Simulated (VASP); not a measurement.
# VASP 6.6.1 run: BaF₂

INCAR

```
LREAL = .FALSE.
IBRION = -1
GGA = PE
NSW = 0
NELM = 90
NBANDS = 19
ENCUT = 520
LASPH = .TRUE.
LWAVE = .FALSE.
LCHARG = .FALSE.
ISMEAR = -1
PREC = Accurate
ALGO = All
SIGMA = 0.02
EDIFF = 1E-7
ISIF = 2
```

KPOINTS

```
KPOINTS created by Atomic Simulation Environment
0
Gamma
8 8 8
0 0 0
```

POSCAR

```
Ba F
 1.0000000000000000
     0.0000000000000000    2.9732772209000000    2.9732772209000000
     2.9732772209000000    0.0000000000000000    2.9732772209000000
     2.9732772209000000    2.9732772209000000    0.0000000000000000
 Ba  F
   1   2
Cartesian
  0.0000000000000000  0.0000000000000000  0.0000000000000000
  1.4866386104500000  1.4866386104500000  1.4866386104500000
  4.4599158313500000  4.4599158313500000  4.4599158313500000
```

The recommended PBE PAW datasets give the neutral cell 24 valence electrons.

Command

```
mpirun -np 1 vasp_std
```

OSZICAR

```
N       E                     dE             d eps       ncg     rms           ort
DAV:   1     0.142718554376E+03    0.14272E+03   -0.14360E+04   551   0.126E+03
DAV:   2    -0.116258051914E+02   -0.15434E+03   -0.14891E+03   551   0.266E+02
DAV:   3    -0.184349865325E+02   -0.68092E+01   -0.67810E+01   551   0.557E+01
DAV:   4    -0.185207972038E+02   -0.85811E-01   -0.85684E-01   551   0.627E+00
DAV:   5    -0.185227232994E+02   -0.19261E-02   -0.19260E-02   551   0.704E-01
SDA:   6    -0.137132432191E+02    0.48095E+01   -0.19260E-02   551   0.155E+02   0.000E+00
CGA:   7    -0.164825499208E+02   -0.27693E+01   -0.27546E+01   551   0.624E+00  -0.217E+00
CGA:   8    -0.167090311891E+02   -0.22648E+00   -0.22831E+00   551   0.182E+00  -0.110E-01
CGA:   9    -0.167745045166E+02   -0.65473E-01   -0.66019E-01   551   0.255E-01  -0.337E-02
CGA:  10    -0.167827417717E+02   -0.82373E-02   -0.82390E-02   551   0.229E-02  -0.109E-04
CGA:  11    -0.167834671481E+02   -0.72538E-03   -0.72455E-03   551   0.243E-03   0.107E-04
CGA:  12    -0.167835485984E+02   -0.81450E-04   -0.81462E-04   551   0.470E-04  -0.127E-06
CGA:  13    -0.167835658196E+02   -0.17221E-04   -0.17035E-04   551   0.136E-04   0.175E-05
CGA:  14    -0.167835714771E+02   -0.56576E-05   -0.55997E-05   551   0.448E-05   0.446E-06
CGA:  15    -0.167835737981E+02   -0.23210E-05   -0.22914E-05   551   0.163E-05   0.137E-06
CGA:  16    -0.167835749421E+02   -0.11439E-05   -0.12602E-05   551   0.127E-05  -0.261E-06
CGA:  17    -0.167835754554E+02   -0.51329E-06   -0.50557E-06   551   0.542E-06   0.601E-07
SDA:  18    -0.167835757218E+02   -0.26648E-06   -0.28745E-06   551   0.248E-06  -0.143E-06
CGA:  19    -0.167835757802E+02   -0.58344E-07   -0.63219E-07   551   0.451E-07   0.411E-07
   1 F= -.16783576E+02 E0= -.16783576E+02  d E =-.855488E-11
```

From OUTCAR

```
k-points           NKPTS =     29   k-points in BZ     NKDIM =     29   number of bands    NBANDS=     19

   NELECT =      24.0000    total number of electrons

   dimension x,y,z NGX =    32 NGY =   32 NGZ =   32
   dimension x,y,z NGXF=    64 NGYF=   64 NGZF=   64

  energy-cutoff  :      520.00
  volume of cell :       52.57
      direct lattice vectors                 reciprocal lattice vectors
     0.000000000  2.973277221  2.973277221    -0.168164609  0.168164609  0.168164609
     2.973277221  0.000000000  2.973277221     0.168164609 -0.168164609  0.168164609
     2.973277221  2.973277221  0.000000000     0.168164609  0.168164609 -0.168164609

 k-points in reciprocal lattice and weights: KPOINTS created by Atomic Simulation Env
   0.00000000  0.00000000  0.00000000       0.002
   0.12500000  0.00000000  0.00000000       0.016
   0.25000000  0.00000000  0.00000000       0.016
   0.37500000  0.00000000  0.00000000       0.016
   0.50000000  0.00000000  0.00000000       0.008
   0.12500000  0.12500000  0.00000000       0.012
   0.25000000  0.12500000  0.00000000       0.047
   0.37500000  0.12500000  0.00000000       0.047
   ...

 E-fermi :  -1.0241

 k-point     1 :       0.0000    0.0000    0.0000
  band No.  band energies     occupation
      1     -24.4151      2.00000
      2     -20.6603      2.00000
      3     -20.3456      2.00000
      4      -8.9763      2.00000
      5      -8.9763      2.00000
      6      -8.9763      2.00000
      7      -3.4287      2.00000
      8      -3.4287      2.00000
      9      -3.4287      2.00000
     10      -1.6481      2.00000
     11      -1.6481      2.00000
     12      -1.6481      2.00000
     13       5.8170      0.00000
     14       8.1152      0.00000
     15       8.1152      0.00000
     16      10.9228      0.00000
     17      10.9228      0.00000
     18      10.9228      0.00000
     19      14.7886      0.00000

 k-point     2 :       0.1250    0.0000    0.0000
  band No.  band energies     occupation
      1     -24.3591      2.00000
      2     -20.6825      2.00000
      3     -20.4182      2.00000
      4      -9.0236      2.00000
      5      -9.0179      2.00000
      6      -9.0179      2.00000
      7      -3.3424      2.00000
      8      -3.3424      2.00000
      9      -3.1998      2.00000
     10      -1.7748      2.00000
     11      -1.6659      2.00000
     12      -1.6659      2.00000
     13       6.2051      0.00000
     14       8.1124      0.00000
     15       8.1124      0.00000
     16      10.7061      0.00000
     17      10.9284      0.00000
     18      10.9284      0.00000
     19      14.1127      0.00000

 k-point     3 :       0.2500    0.0000    0.0000
  band No.  band energies     occupation
      1     -24.2137      2.00000
      2     -20.7618      2.00000
      3     -20.5770      2.00000
      4      -9.1192      2.00000
      5      -9.1137      2.00000
      6      -9.1137      2.00000
      7      -3.1530      2.00000
      8      -3.1530      2.00000
      9      -2.6567      2.00000
     10      -2.0264      2.00000
     11      -1.6877      2.00000
     12      -1.6877      2.00000
     13       7.0647      0.00000
     14       8.1207      0.00000
     15       8.1207      0.00000
     16      10.2110      0.00000
     17      10.9576      0.00000
     18      10.9576      0.00000
     19      13.1297      0.00000

 ...

  Total        4.3399382      4.3399382      4.3399382      0.0000000      0.0000000      0.0000000
  in kB      132.2689540    132.2689540    132.2689540      0.0000000      0.0000000      0.0000000
  external PRESSURE =     132.2689540 kB  Pullay stress =       0.0000000 kB

 POSITION                                       TOTAL-FORCE (eV/Angst)
 -----------------------------------------------------------------------------------
      0.00000      0.00000      0.00000        -0.000000     -0.000000     -0.000000
      1.48664      1.48664      1.48664         0.000000      0.000000      0.000000
      4.45992      4.45992      4.45992        -0.000000     -0.000000     -0.000000
 -----------------------------------------------------------------------------------
    total drift:                               -0.000000     -0.000000      0.000000

  FREE ENERGIE OF THE ION-ELECTRON SYSTEM (eV)
  ---------------------------------------------------
  free  energy   TOTEN  =       -16.7835757802 eV

  energy  without entropy=      -16.7835757802  energy(sigma->0) =      -16.78357578
```

It converged. Results: gap between bands v and c on the k mesh 7.29 eV; least direct gap on the k mesh 7.47 eV; pressure 13.2 GPa. Band v is the last that the valence electrons fill when counted band by band, and c is the next.

On sound settings PBE gives a gap of 7.29 eV on its mesh and a pressure of 13.2 GPa for the intended cell.

The run took about 22 s on one core of a shared host (Intel Xeon Platinum 8488C) and held 0.21 GiB at most.
